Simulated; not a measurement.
input.yaml:

```yaml
crystal:
  lattice:
    - [4.12770442, 0.0, 0.0]
    - [0.0, 4.12770442, 0.0]
    - [0.0, 0.0, 8.5272156662]
  atoms:
    - { symbol: Th, position: [0.5, 0.0, 0.2808798156] }
    - { symbol: Th, position: [0.0, 0.5, 0.7191201844] }
    - { symbol: As, position: [0.5, 0.0, 0.6394140328] }
    - { symbol: As, position: [0.0, 0.5, 0.3605859672] }
    - { symbol: As, position: [0.0, 0.0, 0.0] }
    - { symbol: As, position: [0.5, 0.5, 0.0] }
basis:
  ecutwfc: 420
  ecutrho_ratio: 4
kpoints:
  mp_grid: { grid: [8, 8, 4] }
hamiltonian:
  xc: pbesol
scf:
  occupations: { method: gaussian, width: 0.05 }
output:
  forces: true
  stress: true
  eigenvalues: true
  populations: true
  hubbard: { sites: [{ species: Th, l: f }] }
```

Launched as:
```sh
dft run input.yaml --threads 4 --pin off --max-ram 8192MiB --backend cpu --events-out ev --progress --plain --runs-dir out
```

The start was a prototype's sites filled with these elements; the Crystallography Open Database holds the compound in this structure.

Output, machine lines left out:

```
Pseudopotentials: kind: paw
Pseudopotential: Th, paw, valence charge 12, recommended cutoff 420 eV (normal), Th.paw
Pseudopotential: As, paw, valence charge 15, recommended cutoff 420 eV (normal), As.paw
Crystal: 6 atoms, lattice volume = 145.286 Å³
Basis set: ecut = 420 eV, 2813 PW (Γ), exchange–correlation on 60×60×120 points (8 copies of the dense FFT grid, shifted against one another)
Bands: 51, of which v1, the nominal top of the filled ones, is band 42 counted from 1 (41 counted from 0)
Symmetry: 16 space group operations
Space group: P4/nmm (ITA 129), of the structure as read, at distance tolerance 5.3e-5 Å
k-points: 45 of 256
Initial density: superposition of atomic densities (neutral atoms: chi_scale 0, normalization atom), corrected by the library's trained network
Initial wavefunctions: pseudopotential atomic-orbital guess
Functional: x = pbesol(κ = 0.804, μ = 0.12346), c = pbesol(β = 0.046)
```

```
SCF iter   1: F=—  HF=-45370.624473 eV  |F-HF|=—  |Δ(HF+E_count)|=         —  Δρ=6.13e-3  dr2=4.19e-2
SCF iter   2: F=—  HF=-45370.621412 eV  |F-HF|=—  |Δ(HF+E_count)|=   3.06e-3  Δρ=3.41e-3  dr2=1.15e-2
SCF iter   3: F=—  HF=-45370.623138 eV  |F-HF|=—  |Δ(HF+E_count)|=   1.73e-3  Δρ=6.59e-4  dr2=4.51e-4
SCF iter   4: F=—  HF=-45370.623128 eV  |F-HF|=—  |Δ(HF+E_count)|=   1.06e-5  Δρ=1.83e-4  dr2=4.60e-5
SCF iter   5: F=—  HF=-45370.623131 eV  |F-HF|=—  |Δ(HF+E_count)|=   3.54e-6  Δρ=5.55e-5  dr2=6.60e-6
SCF iter   6: F=—  HF=-45370.623131 eV  |F-HF|=—  |Δ(HF+E_count)|=   8.09e-7  Δρ=1.84e-5  dr2=8.25e-7
SCF iter   7: F=—  HF=-45370.623130 eV  |F-HF|=—  |Δ(HF+E_count)|=   1.55e-7  Δρ=7.59e-6  dr2=1.74e-7
SCF iter   8: F=-45370.623130 eV  HF=-45370.623130 eV  |F-HF|=1.02e-10  |Δ(HF+E_count)|=   8.96e-8  Δρ=2.64e-6  dr2=1.05e-8
```

```
SCF 1 converged in 8 iterations: F = -45370.623130 eV  dr2 = 1.05e-8
SCF converged after 8 iterations
Free energy (F): -45370.623130 eV
E sigma→0 (E₀):  -45370.621491 eV
Entropy (-TS):   -0.003278 eV (-0.546 meV/atom)
Fermi energy:    12.474984 eV
--- Forces (eV/Å), atoms counted from 1 ---
  atom   1  Th     0.00000000     0.00000000    -0.02036075
  atom   2  Th     0.00000000     0.00000000     0.02036075
  atom   3  As     0.00000000     0.00000000     0.02400463
  atom   4  As     0.00000000     0.00000000    -0.02400463
  atom   5  As     0.00000000     0.00000000     0.00000000
  atom   6  As     0.00000000     0.00000000     0.00000000
--- Stress (GPa, compression-positive) ---
       -3.682603       0.000000       0.000000
        0.000000      -3.682603       0.000000
        0.000000       0.000000      -3.621847
  P = ⅓ Tr σ = -3.6624 GPa (-36.624 kbar)
--- Band table (eV; the first three rows and the last of 45) ---
  k-point 0: bands = ["-26.5651", "-26.5608", "-22.9240", "-22.9054", "-22.8786", "-22.8557", "-22.7980", "-22.7980", "-22.7854", "-22.7854", "-22.7669", "-22.7423", "-21.8167", "-21.8165", "-21.7991", "-21.7991", "-21.7973", "-21.7973", "-21.7763", "-21.7750", "-21.7615", "-21.7607", "-4.9226", "-4.5404", "-4.4106", "-4.4106", "-4.3653", "-4.3653", "0.2317", "2.6077", "2.6470", "4.7116", "8.8262", "9.2971", "9.2971", "9.7964", "10.8048", "11.4319", "11.4319", "12.2496", "12.3459", "12.3459", "13.4214", "14.2891", "14.6092", "14.6092", "14.8538", "14.8633", "14.8636", "14.8636", "15.0301"]
  k-point 1: bands = ["-26.5648", "-26.5611", "-22.9240", "-22.9054", "-22.8786", "-22.8557", "-22.7980", "-22.7980", "-22.7854", "-22.7854", "-22.7669", "-22.7423", "-21.8167", "-21.8165", "-21.7991", "-21.7991", "-21.7973", "-21.7973", "-21.7763", "-21.7750", "-21.7615", "-21.7607", "-4.8733", "-4.6025", "-4.4066", "-4.4066", "-4.3694", "-4.3694", "0.3443", "2.2962", "2.7952", "4.7119", "8.9842", "9.3130", "9.3130", "10.0123", "10.7312", "11.3719", "11.3719", "12.3879", "12.3879", "12.5106", "12.7351", "13.9627", "14.5955", "14.6308", "14.6308", "14.7930", "14.7930", "15.0323", "15.2563"]
  k-point 2: bands = ["-26.5645", "-26.5614", "-22.9240", "-22.9054", "-22.8786", "-22.8557", "-22.7980", "-22.7980", "-22.7854", "-22.7854", "-22.7669", "-22.7423", "-21.8167", "-21.8165", "-21.7991", "-21.7991", "-21.7973", "-21.7973", "-21.7763", "-21.7750", "-21.7615", "-21.7607", "-4.7644", "-4.7241", "-4.4015", "-4.4015", "-4.3746", "-4.3746", "0.4764", "2.0741", "2.8374", "4.7123", "9.0655", "9.3295", "9.3295", "10.5914", "10.6687", "11.3152", "11.3152", "11.7641", "12.4278", "12.4278", "12.9046", "13.5244", "14.6358", "14.6358", "14.7214", "14.7388", "14.7388", "15.0346", "15.2912"]
  k-point 44: bands = ["-26.5369", "-26.5369", "-22.8932", "-22.8932", "-22.8908", "-22.8908", "-22.7990", "-22.7990", "-22.7842", "-22.7842", "-22.7516", "-22.7516", "-21.8168", "-21.8168", "-21.7995", "-21.7995", "-21.7973", "-21.7973", "-21.7731", "-21.7731", "-21.7595", "-21.7595", "-4.8092", "-4.8092", "-4.7884", "-4.7884", "-4.5406", "-4.5406", "2.5268", "2.5268", "2.7185", "2.7185", "7.4032", "7.4032", "9.6809", "9.6809", "10.9588", "10.9588", "11.6542", "11.6542", "12.2356", "12.2356", "14.6388", "14.6388", "14.8343", "14.8343", "15.0851", "15.0851", "15.1931", "15.1931", "15.3086"]
--- Löwdin populations: 6 sites ---
  site symbol       q [e]
     0     Th     11.7404
     1     Th     11.7404
     2     As     15.1946
     3     As     15.1946
     4     As     14.9975
     5     As     14.9975
--- Occupation matrices: 2 shells (Löwdin-built; ε = 2.00e-2, provisional) ---
  Th0 f_5F -      Tr n = 0.3105  λ = 0.028 0.028 0.036 0.039 0.043 0.068 0.068
  Th1 f_5F -      Tr n = 0.3105  λ = 0.028 0.028 0.036 0.039 0.043 0.068 0.068
```

In short (PBEsol): pressure -3.7 GPa, gap on the mesh zero (metallic), largest force component 0.024 eV/Å.

Cost: 4.6 s on 4 threads of Intel(R) Xeon(R) Platinum 8488C (Sapphire Rapids), on a shared host, peak memory 0.73 GiB.

No spin–orbit coupling, a notable omission for heavy elements.
